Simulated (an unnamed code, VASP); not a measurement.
# CsI: VASP beside the unnamed code

```xyz
2
Lattice="-0.0589 3.9271 3.9271 3.9271 -0.0589 3.9271 3.8682 3.8682 0.0000" Properties=species:S:1:pos:R:3 pbc="T T T"
Cs    0.0000    0.0000    0.0000
I     3.8682    3.8682    3.9271
```

Change from the starting cell: xy shear strain of -3 %.

Alike in both runs: task single point; functional PBE; k mesh 9 × 9 × 9; occupations fermi-dirac, width 0.05 eV; no spin polarisation.

```csv
,VASP,unnamed code
version,VASP 6.6.1,unnamed code
potentials or method,"VASP PAW PBE potentials, release 64 (Cs_sv, I), cutoff 520 eV","all-electron LAPW, scalar-relativistic"
```

VASP gave:

* gap on the k mesh at the Fermi level (eV): 3.84
* pressure (GPa): 0.0
* largest component of the traceless stress (GPa): 0.07

Question: Estimate the unnamed code's values.

Answer: gap on the k mesh at the Fermi level (eV): 3.85; pressure (GPa): 0.0; largest component of the traceless stress (GPa): 0.07.

The unnamed code ran all-electron here, so the differences hold the error of VASP's frozen core and of both bases.

Caveats: spin-orbit coupling is left out, which moves the levels of the heavy elements; an odd mesh through Γ misses points on the zone boundary, where band edges often lie.

Time and hardware:

- unnamed code: 26 s of wall time on 1 thread of an Arm Neoverse V2, started by `dft run input.yaml --threads 1 --pin off --max-ram 2048MiB --backend cpu --events-out ev --progress --plain --runs-dir out`.

Each run was timed once on a shared host, so it is rough. A run may also have computed things that aren't shown. The unnamed code was a development build.
